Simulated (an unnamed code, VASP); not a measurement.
**One calculation of CaF2, two programs**

```xyz
3
Lattice="3.1252 0.0000 0.0000 -1.5626 2.7065 0.0000 0.0000 0.0000 5.1349" Properties=species:S:1:pos:R:3 pbc="T T T"
Ca    0.0000    0.0000    0.0000
F     0.0000    1.8044    1.2837
F     1.5626    0.9022    3.8512
```

Change from the starting cell: species swapped into the MgBr2 type (P-3m1, No. 164).

Alike in both runs: task single point; functional PBE; k mesh 6 × 6 × 4; occupations gaussian, width 0.1 eV; no spin polarisation.

```csv
,VASP,unnamed code
version,VASP 6.6.1,unnamed code
potentials or method,"VASP PAW PBE potentials, release 64 (Ca_sv, F)","scalar-relativistic, plane waves, PAW"
plane-wave cutoff (eV),520,420
valence electrons in the cell,24,24
```

```tsv
	VASP	unnamed code	unnamed code less VASP
gap on the k mesh at the Fermi level (eV)	7.22	7.25	+0.031
least direct gap on the mesh (eV)	7.42	7.45	+0.031
pressure (GPa)	12.0	11.4	-0.61
largest component of the traceless stress (GPa)	17.86	17.65	-0.205
rms of the force components (eV/Å)	0.336	0.373	+0.0365
```

Atom by atom the forces differ by 0.037 eV/Å (rms over components). The functional is the same, so the differences come from potentials, cutoffs and numerics.

A k mesh can miss the band edges.

Run times:

- unnamed code: 1.5 s of wall time on 1 thread of an Arm Neoverse V2, started by `dft run input.yaml --threads 1 --pin off --max-ram 2048MiB --backend cpu --events-out ev --progress --plain --runs-dir out`.

Each run was timed once on a shared host, so it is rough. A run may also have computed things that aren't shown. The unnamed code was a development build. These times show the scale of the cost.
